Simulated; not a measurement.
## Relaxing an invented Mg3MnP3 structure

Method: DFT PBE, scalar-relativistic, plane waves, PAW. Cutoff 420 eV, Gaussian smearing, Γ-centred meshes. Cell and atoms relax first on a coarse mesh, the cell is then made exact in the group found at 0.06 to 0.08 Å, and last on a converged mesh; the steps can't lower the symmetry of their start. Collinear spin, starting moments Mn 4.0 μB.

The guess for Mg3MnP3 was made by a generator: random cell by space group and Wyckoff sites (Pm-3m, No. 221). The dimensions are guesses.

```yaml
crystal:
  lattice:
    - [5.31142, 0.00000, 0.00000]
    - [0.00000, 5.31142, 0.00000]
    - [0.00000, 0.00000, 5.31142]
  atoms:
    - { symbol: Mg, position: [0.00000, 0.50000, 0.50000] }
    - { symbol: Mg, position: [0.50000, 0.00000, 0.50000] }
    - { symbol: Mg, position: [0.50000, 0.50000, 0.00000] }
    - { symbol: Mn, position: [0.00000, 0.00000, 0.00000] }
    - { symbol: P, position: [0.50000, 0.00000, 0.00000] }
    - { symbol: P, position: [0.00000, 0.50000, 0.00000] }
    - { symbol: P, position: [0.00000, 0.00000, 0.50000] }
```

Energies over the elements count from the elements' standard structures at the same level, with no fitted energy shifts. The references include black phosphorus.

Q: What does it relax into?

A: The symmetry stays Pm-3m (No. 221). The volume per atom shrinks by 8.5 %, from 21.4 to 19.6 Å³. The shortest distance goes from 2.66 Å (Mg–P and Mn–P) to 2.58 Å (Mg–P and Mn–P). Conventional cell: a = 5.157 Å. Around Mg lie 4 P at 2.58 Å; Mn has 6 P at 2.58 Å; P has 2 Mn at 2.58 Å and 4 Mg at 2.58 Å.

```xyz
7
Lattice="5.1567 0.0000 0.0000 0.0000 5.1567 0.0000 0.0000 0.0000 5.1567" Properties=species:S:1:pos:R:3 pbc="T T T"
Mg    0.0000    2.5784    2.5784
Mg    2.5784    0.0000    2.5784
Mg    2.5784    2.5784    0.0000
Mn    0.0000    0.0000    0.0000
P     2.5784    0.0000    0.0000
P     0.0000    2.5784    0.0000
P     0.0000    0.0000    2.5784
```

Q: How does it come out in energy, and is it a metal?

A:

| Quantity | Value |
| --- | --- |
| Formation energy | −0.26 eV/atom |
| Gap on the 6×6×6 mesh of the 7-atom cell | 0 eV (a metal) |
| Net moment per atom | 0.51 μB |
| Moment by site | Mn 3.6 μB |

Whether it is stable depends on the other phases of the system, which aren't compared here.

The last run used collinear spin and Gaussian smearing of 0.10 eV. The reference form of P is held partly by dispersion forces, which this level lacks. The magnetic state reached may not be the lowest. A later test with randomly moved atoms came back to the same energy, though modes that don't fit the test's cell weren't probed. Site moments count only spheres around the atoms; the net moment includes the space between them.

Timing: of two of the runs behind this (PBE cell relaxation; inputs of 7 atoms), the shorter needed 14 s of wall time and the longer 36 s, on one thread of Arm Neoverse V1. Launch command: `dft run input.yaml --threads 1 --pin off --max-ram 2560MiB --backend cpu --events-out ev --progress --plain --runs-dir out`. The hosts were shared with other jobs. The program was a development build.
